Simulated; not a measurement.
Structure optimisation: hafnium, beta-Sn type

Theory: DFT, PBE, plane waves (420 eV) with PAW, scalar-relativistic.

k-point mesh 12×12×8, Fermi-Dirac smearing 0.1 eV, no spin polarisation. Cell and atoms relax.

Starting structure:

```yaml
crystal:
  lattice:
    - [-2.78149, 2.78149, 1.51869]
    - [2.78149, -2.78149, 1.51869]
    - [2.78149, 2.78149, -1.51869]
  atoms:
    - { symbol: Hf, position: [0.00000, 0.00000, 0.00000] }
    - { symbol: Hf, position: [0.75000, 0.25000, 0.50000] }
```

Task: The pressure at the start is -0.6 GPa. By how much does the volume change?

Result: From 23.50 to 23.77 Å³ per atom, 1.2 %. The final cell has a = 3.049 Å, b = 10.127 Å, c = 3.080 Å.

The cell has left the beta-Sn structure type; it ends in Cmcm.

Task: How much energy does the relaxation gain?

Result: 450.5 meV per atom.

The k-point mesh keeps fewer symmetry operations than the starting structure has, so the cell can leave it.

Run time: the PBE relaxation behind this (2 atoms in its input) took 16 min of wall time on one thread of Intel Xeon Platinum 8259CL (Skylake/Cascade Lake). The host was shared, and the program was a development build.
